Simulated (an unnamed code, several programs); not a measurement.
An ordered 8-atom cell of AlB3Sb4 on the zincblende lattice (I-42m), relaxed with r2SCAN in the unnamed code (plane waves, PAW): it is tetragonal, I-42m (No. 121); a = 5.509 Å, c = 10.940 Å in the conventional setting, 20.75 Å³ an atom. Around B lie 4 Sb at 2.34 Å; around Sb lie 3 B at 2.29–2.34 Å and 1 Al at 2.58 Å; around B lie 4 Sb at 2.29 Å; around Al lie 4 Sb at 2.58 Å. The cell was then scaled with its shape and fractional coordinates held, which makes it stiffer than a relaxed compression. The structure was generated, not taken from experiment, and needn't be the ground state; spin polarisation is off.

```
V (Å³/atom)  E (meV/atom)
     19.503         22.43
     20.748          0.00
     21.370          4.76
     21.993         18.10
```

(1) Pass a cubic E = c₀ + c₁u + c₂u² + c₃u³, with u = V − 20.904 Å³, through these points.

(2) Where is the minimum, and what bulk modulus follows?

(3) Predict the energy and the pressure at the withheld volume, 20.126 Å³.

Results:

(1) c₀ = 0.30, c₁ = +3.940, c₂ = 12.567, c₃ = -1.0830 (meV and Å³).

(2) dE/du = 0 at u = -0.154, so V₀ = 20.75 Å³. B = V₀ d²E/dV² = 20.75 × (2c₂ + 6c₃u) = 20.75 × 26.133 = 542 meV/Å³, and 1 meV/Å³ is 0.16022 GPa: 87 GPa. A third-order Birch-Murnaghan fit to all five points gives 20.75 Å³ and 86 GPa.

(3) With u = -0.778: E ≈ 5.35 meV and P = −dE/dV ≈ +2.82 GPa. The run gives 5.30 meV and, from its stress, +2.81 GPa.

Cost: 5 of the runs behind this (r2SCAN single point; inputs of 8 atoms) took 19 to 25 s of wall time each (median 22 s), on 2 threads of Arm Neoverse V1. Launch command: `dft run input.yaml --threads 2 --pin off --max-ram 3686MiB --backend cpu --events-out ev --progress --plain --runs-dir out`. The hosts were shared with other jobs. The unnamed code was a development build.
